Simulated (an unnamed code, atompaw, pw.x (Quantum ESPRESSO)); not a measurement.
# Equation-of-state test of one PAW (atompaw) potential (Mo (Z = 42))

* Element: molybdenum (Mo)
* Generator: atompaw 4.2.0.5
* Type: PAW
* Functional: LDA (PW92)
* Relativity: scalar-relativistic
* Frozen core: [Ar] 3d10
* Valence charge: 14
* Reference configuration: 4s2 4p6 4d5 5s1 5p0
* Partial waves: 4s (bound): rc 1.40 bohr; 5s (bound): rc 1.90 bohr; 4p (bound): rc 1.80 bohr; 5p (bound, empty): rc 2.20 bohr; 4d (bound): rc 2.70 bohr; 4d channel at 0.2 Ry: rc 2.70 bohr
* Local potential: troulliermartins scheme with l = 3 at 0 Ry, radius 2.20 bohr
* Core correction: smooth core density matched at 1.75 bohr
* Augmentation charge: besselshape compensation charge, radius 2.10 bohr; PAW radius 2.70 bohr; waves and projectors: custom polynom2 7 10 vanderbiltortho

Atomic tests: cutoffs needed: 30 Ry and 70 Ry (the cutoffs (Ry, on a coarse ladder) from which the occupation-weighted sum of valence levels, in a spherical-Bessel basis at the reference potential, stays within 10 and 1 mRy of its value at 400 Ry); ghost test: no extra level below or beside the all-electron valence levels (s, p, d, f tested) (spherical-Bessel basis up to 400 Ry, 20 bohr box); lowest eigenvalue of the overlap operator: 0.46 (s channel).

Crystal test: bcc Mo in pw.x 7.5, no spin, 15³ k-points, Fermi–Dirac smearing 0.01 Ry, cutoffs 85/850 Ry. The lattice is a test structure that the element need not adopt, and mesh and smearing are coarse.

pw.x input:

```
&control
  calculation='scf', prefix='x', pseudo_dir='./', outdir='./tmp', tstress=.true., disk_io='none'
/
&system
  ibrav=0, nat=1, ntyp=1, ecutwfc=85, ecutrho=850, nbnd=15,
  occupations='smearing', smearing='fd', degauss=0.01
/
&electrons
  conv_thr=1e-09, mixing_beta=0.4, electron_maxstep=70
/
ATOMIC_SPECIES
Mo 1.0 Mo.UPF
CELL_PARAMETERS angstrom
  -1.55592598 1.55592598 1.55592598
  1.55592598 -1.55592598 1.55592598
  1.55592598 1.55592598 -1.55592598
ATOMIC_POSITIONS crystal
Mo 0.0000 0.0000 0.0000
K_POINTS automatic
15 15 15 0 0 0
```

```bash
pw.x < Mo.scf.in > Mo.scf.out
```

**Question.** How does the run end?

**Answer.** It converges; the pressure is -0.02 GPa against 0.24 GPa from all-electron LAPW. The largest radius (2.70 bohr) exceeds half the bond length (2.55 bohr), so the spheres overlap, which is one possible source of error among others. The log shows:

```
     kinetic-energy cutoff     =      85.0000  Ry
     charge density cutoff     =     850.0000  Ry
     scf convergence threshold =      1.0E-09
     Exchange-correlation= SLA PW NOGX NOGC
     number of k points=   120  Fermi-Dirac smearing, width (Ry)=  0.0100
     iteration #  1     ecut=    85.00 Ry     beta= 0.40
     total energy              =    -355.48097646 Ry
     estimated scf accuracy    <       0.07038448 Ry
     iteration #  2     ecut=    85.00 Ry     beta= 0.40
     total energy              =    -355.48957309 Ry
     estimated scf accuracy    <       0.01888181 Ry
     iteration #  3     ecut=    85.00 Ry     beta= 0.40
     total energy              =    -355.49076670 Ry
     estimated scf accuracy    <       0.00030469 Ry
     iteration #  4     ecut=    85.00 Ry     beta= 0.40
     c_bands:  1 eigenvalues not converged
     c_bands:  1 eigenvalues not converged
     c_bands:  1 eigenvalues not converged
     c_bands:  1 eigenvalues not converged
     total energy              =    -355.49103885 Ry
     estimated scf accuracy    <       0.00003539 Ry
     iteration #  5     ecut=    85.00 Ry     beta= 0.40
     total energy              =    -355.49104686 Ry
     estimated scf accuracy    <       0.00000142 Ry
     iteration #  6     ecut=    85.00 Ry     beta= 0.40
     total energy              =    -355.49104827 Ry
     estimated scf accuracy    <       0.00000006 Ry
     iteration #  7     ecut=    85.00 Ry     beta= 0.40
     total energy              =    -355.49104828 Ry
     estimated scf accuracy    <       0.00000007 Ry
     iteration #  8     ecut=    85.00 Ry     beta= 0.40
     the Fermi energy is    20.1819 ev
!    total energy              =    -355.49104829 Ry
     estimated scf accuracy    <          1.6E-10 Ry
     smearing contrib. (-TS)   =      -0.00304421 Ry
     convergence has been achieved in   8 iterations
          total   stress  (Ry/bohr**3)                   (kbar)     P=       -0.17
     Message from routine punch:
     Nothing written, as per user request (disk_io='none')
```

Timing: one of the runs behind this, made with atompaw, took 4.8 s on one thread (processor not recorded). The command was `atompaw < Mo.input > Mo.log`.
